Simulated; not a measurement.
Input

```yaml
crystal:
  lattice:
    - [14.0, 0.0, 0.0]
    - [0.0, 14.4, 0.0]
    - [0.0, 0.0, 14.8]
  atoms:
    - { symbol: Ru, position: [0.5, 0.5, 0.5], spin: 2.0 }
  symmetry: { detect: false, time_reversal: true }
hamiltonian:
  xc: pbesol
  pseudopotentials:
    kind: paw
    paw:
      Ru: "pseudopotentials/Ru.paw"
basis:
  ecutwfc: 420
  fft_grid_basis: typed
kpoints:
  mp_grid: { grid: [1, 1, 1], shift: [0, 0, 0] }
magnetization:
  spin_polarized: true
scf:
  occupations: { method: fermi_dirac, width: 0.01 }
```

and its output:

```
Warning: the record states the generating functional pbe (its physics header spells it `PBE`), which answers neither for hamiltonian.xc's functional nor for the pbesol family's — results may be inconsistent (PPs are generated against a specific XC)
Engine: dft, aarch64-unknown-linux-gnu
Pseudopotentials: kind: paw
Pseudopotential: Ru, paw, valence charge 16, recommended cutoff 420 eV (normal) 
Functional definition: PBEsol
  exchange = pbesol_x
  correlation = pbesol_c
Crystal: 1 atoms, lattice volume = 2983.680 Å³
Basis set: ecut = 420 eV, 58327 PW (Γ)
Bands: 13, of which v1, the nominal top of the filled ones, is band 8 counted from 1 (7 counted from 0)
Symmetry: 1 space group operations
k-points: 1
Non-local potential: Ru, projectors of the file, l = 0: 3, l = 1: 2, l = 2: 2, l = 3: 1
PAW form: soft (Blöchl's): semilocal exchange-correlation on the pseudo side does not see the compensation charge
PAW frozen core: Ru, regenerated for the run's functional, and the local potential with it (the file was generated under x = pbe(κ = 0.804, μ = 0.2195149727645171), c = pbe(β = 0.06672455060314922))
PAW one-centre angular grid: Ru, 590 points (default); XC on 64 Gauss nodes
Initial density: superposition of atomic densities (neutral atoms: chi_scale 0, normalization atom)
Starting moments: Σ|m| = 2 μB on 1 of 1 site
Initial wavefunctions: pseudopotential atomic-orbital guess
Functional: x = pbesol(κ = 0.804, μ = 0.12345679012345678), c = pbesol(β = 0.046)
iter 1 solved again at ethr=2.07e-5 eV; its pass at ethr=3.10e-3 eV (dr2=3.31e-3 eV) is discarded
SCF iter   1: F=—  HF=-5808.097599 eV  |F-HF|=—  |Δ(HF+E_count)|=         —  Δρ=4.55e-3 (↑4.55e-3 ↓4.41e-3)  dr2=3.27e-3  dr2_m=5.49e-1  M=4.000 μB ∫|m|=4.001 μB  β_m=0.30  ethr=2.07e-5  ⟨swp⟩=3.0  Hψ=232  notcnv=0
Mixer restart at iter 1: flushing history
spin=Collinear: Resta preconditioning applied to the charge; magnetization (m = ρ↑ − ρ↓) channel mixes plain (no charge-response kernel on spin).
SCF iter   2: F=—  HF=-5808.340473 eV  |F-HF|=—  |Δ(HF+E_count)|=         —  Δρ=8.76e-3 (↑3.11e-3 ↓8.76e-3)  dr2=3.94e-1  dr2_m=7.21e-1  M=4.000 μB ∫|m|=4.003 μB  β_m=0.30  ethr=2.05e-5  ⟨swp⟩=3.5  Hψ=54  notcnv=0
Mixer restart at iter 2: flushing history
SCF iter   3: F=—  HF=-5808.518962 eV  |F-HF|=—  |Δ(HF+E_count)|=   1.78e-1  Δρ=6.22e-3 (↑2.16e-3 ↓6.22e-3)  dr2=1.92e-1  dr2_m=3.71e-1  M=4.000 μB ∫|m|=4.004 μB  β_m=0.65  ethr=2.05e-5  ⟨swp⟩=3.5  Hψ=62  notcnv=0
SCF iter   4: F=—  HF=-5808.728879 eV  |F-HF|=—  |Δ(HF+E_count)|=   2.10e-1  Δρ=2.08e-4 (↑2.08e-4 ↓1.23e-4)  dr2=4.92e-4  dr2_m=3.72e-4  M=4.000 μB ∫|m|=4.009 μB  β_m=0.79  ethr=2.05e-5  ⟨swp⟩=4.5  Hψ=95  notcnv=0
SCF iter   5: F=—  HF=-5808.729155 eV  |F-HF|=—  |Δ(HF+E_count)|=   2.77e-4  Δρ=9.44e-5 (↑9.44e-5 ↓1.87e-5)  dr2=3.20e-4  dr2_m=4.79e-5  M=4.000 μB ∫|m|=4.009 μB  β_m=0.74  ethr=3.08e-6  ⟨swp⟩=2.5  Hψ=54  notcnv=0
SCF iter   6: F=—  HF=-5808.729031 eV  |F-HF|=—  |Δ(HF+E_count)|=   1.24e-4  Δρ=2.81e-5 (↑2.61e-5 ↓2.81e-5)  dr2=6.11e-5  dr2_m=8.23e-6  M=4.000 μB ∫|m|=4.009 μB  β_m=0.67  ethr=2.00e-6  ⟨swp⟩=2.0  Hψ=47  notcnv=0
SCF iter   7: F=—  HF=-5808.729017 eV  |F-HF|=—  |Δ(HF+E_count)|=   1.45e-5  Δρ=1.18e-5 (↑1.11e-5 ↓1.18e-5)  dr2=9.56e-6  dr2_m=1.59e-6  M=4.000 μB ∫|m|=4.009 μB  β_m=0.80  ethr=3.82e-7  ⟨swp⟩=2.0  Hψ=37  notcnv=0
SCF iter   8: F=—  HF=-5808.729014 eV  |F-HF|=—  |Δ(HF+E_count)|=   2.99e-6  Δρ=2.93e-6 (↑2.80e-6 ↓2.93e-6)  dr2=6.05e-7  dr2_m=8.37e-8  M=4.000 μB ∫|m|=4.009 μB  β_m=0.67  ethr=5.97e-8  ⟨swp⟩=2.0  Hψ=33  notcnv=0
SCF iter   9: F=-5808.729014 eV  HF=-5808.729014 eV  |F-HF|=1.06e-8  |Δ(HF+E_count)|=   1.90e-7  Δρ=5.04e-7 (↑5.04e-7 ↓3.66e-7)  dr2=1.42e-8  dr2_m=1.28e-9  M=4.000 μB ∫|m|=4.009 μB  ethr=6.25e-10  ⟨swp⟩=1.0  Hψ=72  notcnv=0
SCF 1 converged in 9 iterations: F = -5808.729014 eV  dr2 = 1.42e-8
iteration 9: the least curvature of the free energy that was read at this close is 0.001 (0.096 in the run's own bands): near zero (its residual is 0.004), and the free energy falls along no way that was tried (none was if the reading's last walks met no value under 0.05)
SCF converged after 9 iterations
Magnetization: 4.0000 μB (10.0000 up, 6.0000 down)
Absolute magnetization: 4.0069 μB (∫|ρ↑−ρ↓|, with the PAW one-centre terms)
Spin contamination: 0.0012 ħ² per cell (⟨S²⟩ above its minimum at these occupations)
Per-site moments (μB) at R_I (Å): [(3.9999462999146878, 5.775)]
Free energy (F): -5808.729014 eV
Harris-Foulkes:  -5808.729014 eV  (|F-HF|=1.06e-8)
Internal energy: -5808.729014 eV  (E = F + TS)
E sigma→0 (E₀):  -5808.729014 eV
Fermi energy:    -3.682992 eV
--- Per-component energies (eV) ---
  E_band       = -468.749805
  E_kinetic    = 513.534500
  E_local      = -4576.852815  (includes V_loc(G=0)·N_el)
  E_nonlocal   = 354.938973
  E_hartree    = 1848.971123
  E_xc         = -182.659301
  E_vxc        = -229.359900  (∫ρ·V_xc dr)
  E_paw        = -3403.940947  (= ΣΔE_a)
  E_vpaw       = -228.944683  (= ΣTr[D̂ρ^β])
  E_aug_tail   = -0.000197  (compensation charges beyond the density's cutoff)
  E_ewald      = -362.973644
  E_core_change = 0.253296  (= ΣΔE_core)
  E_smearing   = -0.000000  (= −TS)
  E_closure    = -0.000000  (closes the sum)
  Σ components = -5808.729014   (vs F -5808.729014, Δ=0.00e0)
--- Band table (eV) ---
  k-point 0 ↑: bands = ["-76.7602", "-46.8896", "-46.8896", "-46.8896", "-6.1148", "-6.1148", "-6.1148", "-5.3858", "-5.3858", "-4.6520", "-1.0029", "-1.0017", "-1.0001"]
  k-point 0 ↓: bands = ["-74.8908", "-44.8683", "-44.8683", "-44.8683", "-4.0287", "-4.0287", "-3.3333", "-3.3333", "-3.3333", "-3.0456", "-0.0349", "-0.0291", "-0.0224"]
```

Launched by

```sh
dft run input.yaml --threads 4 --pin off --max-ram 8192MiB --backend cpu --events-out ev --progress --plain --runs-dir out
```

On 4 threads of Arm Neoverse V2 (shared host) this took about 19 s of wall time and 73 s of CPU time, with 1.6 GiB at the peak.
